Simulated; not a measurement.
Computed with an electronic-structure code, DFT PBE, scalar-relativistic, plane waves, PAW. All cells share a 420 eV cutoff and Γ-centred k meshes spaced at most about 0.3 Å⁻¹ (about 0.25 or finer for metals, 2π included). No spin polarisation.

All energies are static (0 K, no zero-point motion).

Problem. Which of these relaxed structures of SnBr4Cl is the lowest in energy?
A.

```cif
data_structure
_symmetry_space_group_name_H-M 'F-43m'
_symmetry_Int_Tables_number 216
_cell_length_a 8.7228
_cell_length_b 8.7228
_cell_length_c 8.7228
_cell_angle_alpha 90.000
_cell_angle_beta 90.000
_cell_angle_gamma 90.000
_cell_volume 663.70
loop_
_atom_site_label
_atom_site_type_symbol
_atom_site_symmetry_multiplicity
_atom_site_Wyckoff_symbol
_atom_site_fract_x
_atom_site_fract_y
_atom_site_fract_z
_atom_site_occupancy
Sn1 Sn 4 c 0.25000 0.25000 0.25000 1
Br1 Br 16 e 0.62512 0.12512 0.12512 1
Cl1 Cl 4 a 0.00000 0.00000 0.00000 1
```

B.

```cif
data_structure
_symmetry_space_group_name_H-M 'P4/mmm'
_symmetry_Int_Tables_number 123
_cell_length_a 5.4985
_cell_length_b 5.4985
_cell_length_c 8.4605
_cell_angle_alpha 90.000
_cell_angle_beta 90.000
_cell_angle_gamma 90.000
_cell_volume 255.79
loop_
_atom_site_label
_atom_site_type_symbol
_atom_site_symmetry_multiplicity
_atom_site_Wyckoff_symbol
_atom_site_fract_x
_atom_site_fract_y
_atom_site_fract_z
_atom_site_occupancy
Sn1 Sn 1 a 0.00000 0.00000 0.00000 1
Br1 Br 2 f 0.50000 0.00000 0.00000 1
Br2 Br 2 g 0.00000 0.00000 0.29733 1
Cl1 Cl 1 d 0.50000 0.50000 0.50000 1
```

C.

```cif
data_structure
_symmetry_space_group_name_H-M 'P4/mmm'
_symmetry_Int_Tables_number 123
_cell_length_a 4.7970
_cell_length_b 4.7970
_cell_length_c 8.5203
_cell_angle_alpha 90.000
_cell_angle_beta 90.000
_cell_angle_gamma 90.000
_cell_volume 196.06
loop_
_atom_site_label
_atom_site_type_symbol
_atom_site_symmetry_multiplicity
_atom_site_Wyckoff_symbol
_atom_site_fract_x
_atom_site_fract_y
_atom_site_fract_z
_atom_site_occupancy
Sn1 Sn 1 c 0.50000 0.50000 0.00000 1
Br1 Br 4 i 0.50000 0.00000 0.21011 1
Cl1 Cl 1 b 0.00000 0.00000 0.50000 1
```

D.

```cif
data_structure
_symmetry_space_group_name_H-M 'P-6m2'
_symmetry_Int_Tables_number 187
_cell_length_a 9.0551
_cell_length_b 9.0551
_cell_length_c 3.4369
_cell_angle_alpha 90.000
_cell_angle_beta 90.000
_cell_angle_gamma 120.000
_cell_volume 244.06
loop_
_atom_site_label
_atom_site_type_symbol
_atom_site_symmetry_multiplicity
_atom_site_Wyckoff_symbol
_atom_site_fract_x
_atom_site_fract_y
_atom_site_fract_z
_atom_site_occupancy
Sn1 Sn 1 a 0.00000 0.00000 0.00000 1
Br1 Br 1 c 0.33333 0.66667 0.00000 1
Br2 Br 3 k 0.72992 0.86496 0.50000 1
Cl1 Cl 1 e 0.66667 0.33333 0.00000 1
```

Solution. B. The next of these, D, lies 30 meV/atom higher. Forms: B P4/mmm; D P-6m2; C P4/mmm; A F-43m. All come from invented guesses. The lowest form computed isn't among them: it has space group P4mm (No. 99), 42.2 Å³/atom and lies 29 meV/atom below the best shown.

No dispersion correction is applied, so the spacing and binding between layers, chains or molecules are poorly described (P4/mmm at 42.6 Å³/atom, P-6m2, P4/mmm at 32.7 Å³/atom), and this can change margins and order among such cells. In P4/mmm at 42.6 Å³/atom, P-6m2, P4/mmm at 32.7 Å³/atom, F-43m an odd number of electrons in the primitive cell allows no gap without spin; a larger cell or a magnetic state could open one. Cells relaxed within their symmetry can be saddle points. Some types were kept out of the candidates beforehand, so the set may lack a known form.
